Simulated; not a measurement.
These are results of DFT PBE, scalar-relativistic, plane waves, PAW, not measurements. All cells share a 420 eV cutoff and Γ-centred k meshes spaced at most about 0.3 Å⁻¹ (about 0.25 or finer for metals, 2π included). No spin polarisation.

These are static total energies at zero pressure.

Two forms of CaF were relaxed alike.

1.

```cif
data_structure
_symmetry_space_group_name_H-M 'F-43m'
_symmetry_Int_Tables_number 216
_cell_length_a 5.6158
_cell_length_b 5.6158
_cell_length_c 5.6158
_cell_angle_alpha 90.000
_cell_angle_beta 90.000
_cell_angle_gamma 90.000
_cell_volume 177.11
loop_
_atom_site_label
_atom_site_type_symbol
_atom_site_symmetry_multiplicity
_atom_site_Wyckoff_symbol
_atom_site_fract_x
_atom_site_fract_y
_atom_site_fract_z
_atom_site_occupancy
Ca1 Ca 4 c 0.25000 0.25000 0.25000 1
F1 F 4 a 0.00000 0.00000 0.00000 1
```

2.

```cif
data_structure
_symmetry_space_group_name_H-M 'R-3m:H'
_symmetry_Int_Tables_number 166
_cell_length_a 3.8890
_cell_length_b 3.8890
_cell_length_c 19.5820
_cell_angle_alpha 90.000
_cell_angle_beta 90.000
_cell_angle_gamma 120.000
_cell_volume 256.48
loop_
_atom_site_label
_atom_site_type_symbol
_atom_site_symmetry_multiplicity
_atom_site_Wyckoff_symbol
_atom_site_fract_x
_atom_site_fract_y
_atom_site_fract_z
_atom_site_occupancy
Ca1 Ca 6 c 0.33333 0.66667 0.91763 1
F1 F 6 c 0.66667 0.33333 0.70848 1
```

Question: Which would you expect to be lower, and how large is the difference?

Answer: Cell 2 is lower, by 231 meV/atom. Cell 1 has the zinc blende type, space group F-43m (No. 216), 22.1 Å³/atom and no gap on its mesh; cell 2 has space group R-3m (No. 166), 21.4 Å³/atom and no gap. The denser one is the lower, and pressure would at first widen the difference. In cell 1, around Ca lie 4 F at 2.43 Å; around F lie 4 Ca at 2.43 Å. In cell 2, around Ca lie 4 F at 2.38–2.43 Å; F has 4 Ca at 2.38–2.43 Å and 3 F at 2.78 Å. Both come from invented guesses. The lowest form computed isn't among them: it has the litharge type, space group P4/nmm (No. 129), 22.1 Å³/atom and lies 88 meV/atom below the best shown.

In F-43m an odd number of electrons in the primitive cell allows no gap without spin; a larger cell or a magnetic state could open one. A magnetic state wasn't ruled out in cells without spin, among them F-43m, R-3m. Cells relaxed within their symmetry can be saddle points. Some structure types and database cells were kept out of the candidates from the start, so a known form may be missing.
